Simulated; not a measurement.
What DFT gives for LiYbF2

```
CELL_PARAMETERS angstrom
5.34308 0.00000 0.00000
2.67154 -5.11396 0.00000
0.61655 0.00000 -7.17710
ATOMIC_POSITIONS crystal
Li 0.40600 0.61800 0.64900
Li 0.97600 0.61800 0.85100
Li 0.59400 0.38200 0.35100
Li 0.02400 0.38200 0.14900
F 0.68200 0.63600 0.75000
F 0.31800 0.36400 0.25000
Yb 0.67540 0.17900 0.92870
Yb 0.14560 0.17900 0.57130
Yb 0.32460 0.82100 0.07130
Yb 0.85440 0.82100 0.42870
F 0.11600 0.76800 0.75000
F 0.88400 0.23200 0.25000
F 0.58100 0.27600 0.58400
F 0.14300 0.27600 0.91600
F 0.41900 0.72400 0.41600
F 0.85700 0.72400 0.08400
```

Level: PBE, no spin polarisation; 420 eV; 4×4×3 Γ-centred mesh; fermi-dirac occupations (width 0.1 eV); the program, fixed geometry.

Question: What do density and ELF say about some of the short contacts?

Answer: Li–F at 1.51 Å: least valence density 0.68 e/Å³ and ELF 0.20 there. Yb–F at 2.56 Å: least valence density 0.18 e/Å³ and ELF 0.05 there. Yb–Li at 2.92 Å: least valence density 0.08 e/Å³ and ELF 0.03 there. These are pseudo-fields; inside the PAW spheres they differ from the all-electron ones.

Question: Is the cell too large or too small?

Answer: The pressure is 18.4 GPa (compression positive), so with the atoms held at these fractions the cell would first expand; the forces are large, so a full relaxation may end otherwise. The principal stresses 12.0, 20.0, 23.3 GPa differ, so its shape would change too.

Question: Which atom feels the largest force, and which way?

Answer: The largest is on F11 (and as large on other atoms): 3.66 eV/Å, components (0.00, -3.66, 0.00). It makes 120° with the line to a nearest neighbour, Li1 at 1.51 Å.

Question: Is there a gap?

Answer: It is a metal on this mesh, though the bands barely overlap, with about 5.4 states/eV a cell as the mean within 0.25 eV of the Fermi level, mostly Yb d (65 %) and Yb s (15 %).

Origin: a known structure type with other elements, at an estimated volume, so it need not be a known compound. Caveats: no spin polarisation, so a magnetic state may lie lower; the k mesh is coarse if the cell is a metal; atoms or cell far from equilibrium; f levels without a U or exact exchange are poorly placed.

Time and hardware: the run behind this (16 atoms in its input) took 22 s of wall time on one thread (processor not recorded). The program was a development build.
